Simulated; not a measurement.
## LaTiN, a cell with some sites substituted

```
Ti La N
1.0
     3.48454   -0.03296    0.00005
    -0.03296    3.44579    0.00702
     0.00013    0.01776    8.84701
Ti La N
2 2 2
Direct
  0.00655 0.50339 0.90261
  0.46271 0.00823 0.11218
  0.99357 0.47546 0.33356
  0.48650 0.01969 0.65575
  0.00408 0.48247 0.62320
  0.51285 0.02229 0.38238
```

Method: r2SCAN, no spin polarisation; PAW, plane waves to 500 eV, 5×5×2 (shifted by 0, 0, 0.5 steps) mesh, fermi-dirac occupations (width 0.0107 eV), atoms fixed.

**Question.** Metal or insulator?

**Answer.** It is a metal, with about 7.7 states/eV a cell as the mean within 0.25 eV of the Fermi level, mostly Ti d (64 %) and La d (15 %).

**Question.** Is the cell too large or too small?

**Answer.** The pressure is 7.6 GPa (compression positive), so with the atoms held at these fractions the cell would first expand; the forces are large, so a full relaxation may end otherwise. The principal stresses -3.5, 12.2, 14.1 GPa differ, so its shape would change too.

**Question.** Which atom feels the largest force, and which way?

**Answer.** The largest is on N6: 2.47 eV/Å, components (-0.56, -0.74, -2.29). It makes 101° with the line to a nearest neighbour, La3 at 2.31 Å.

**Question.** What do density and ELF say about some of the short contacts?

**Answer.** La–N at 2.31 Å: least valence density 0.58 e/Å³ and ELF 0.30 there. Ti–N at 2.40 Å: least valence density 0.34 e/Å³ and ELF 0.18 there. These are pseudo-fields; inside the PAW spheres they differ from the all-electron ones.

**Question.** How is the charge shared?

**Answer.** Bader charges in e: La +1.48 to +1.60, Ti +0.15, N -1.69. In the mean La gives up most and N takes most.

Origin: a cell with some sites substituted, so it need not be a known compound. Caveats: many states at the Fermi level without spin polarisation, so a magnetic state may lie lower; the k mesh is coarse if the cell is a metal; atoms or cell far from equilibrium; f levels without a U or exact exchange are poorly placed.

The run behind this (6 atoms in its input) took 83 s of wall time on 2 threads (processor not recorded). The program was a development build.
